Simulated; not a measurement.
Computed with DFT PBE, scalar-relativistic, plane waves, PAW. Each cell gets a short relaxation within its symmetry: 420 eV, a coarse mesh through Γ, smearing of 0.2 eV, at most 16 steps to 0.08 eV/Å and 0.8 GPa. No spin polarisation. Energies are free energies per atom, good to about 0.1 eV/atom between metallic cells, end volumes are rough, and groups of ends are read at 0.1 Å.

Two trial cells of Os₃Au, not yet relaxed:

A.

```
CELL_PARAMETERS angstrom
7.93489 0.00000 0.00000
-3.96745 6.87182 0.00000
0.00000 0.00000 2.98838
ATOMIC_POSITIONS crystal
Os 0.21124 0.42247 0.25000
Os 0.57753 0.78876 0.25000
Os 0.21124 0.78876 0.25000
Os 0.78876 0.57753 0.75000
Os 0.42247 0.21124 0.75000
Os 0.78876 0.21124 0.75000
Au 0.33333 0.66667 0.75000
Au 0.66667 0.33333 0.25000
```

B.

```
CELL_PARAMETERS angstrom
1.79518 -2.18786 0.00000
1.79518 2.18786 0.00000
0.00000 0.00000 8.55643
ATOMIC_POSITIONS crystal
Os 0.50000 0.50000 0.27140
Os 0.00000 0.00000 0.00000
Os 0.50000 0.50000 0.72860
Au 0.00000 0.00000 0.50000
```

Question: Does the order of the two change on relaxation?

Answer: As given, B is lower by 2.88 eV/atom. Relaxed, B is lower by 0.46 eV/atom, so the order holds. A goes from P6_3/mmc at 20.4 Å³/atom to P6_3/mmc at 18.3 Å³/atom and gains 3.21 eV/atom. B goes from Cmmm at 16.8 Å³/atom to P4/mmm at 15.1 Å³/atom and gains 0.79 eV/atom. The closest pair in A goes from Os–Au at 2.25 Å to Os–Os at 2.55 Å. The closest pair in B goes from Os–Au at 2.65 Å to Os–Os at 2.69 Å. At the end: counting all near atoms (those within 1.25 times the shortest distance at each site), A has Os 8, Au 8 and B has Os 12, Au 12.

These runs have no spin–orbit coupling, which can matter for Au and Os.

Of two of the runs behind this (PBE cell relaxation; inputs of 4 to 8 atoms), the shorter needed 25 s of wall time and the longer 55 s, on one thread of Arm Neoverse V2. Launch command: `dft run input.yaml --threads 1 --pin off --max-ram 2560MiB --backend cpu --events-out ev --progress --plain --runs-dir out`. The hosts were shared, so the times are rough. The program was a development build.
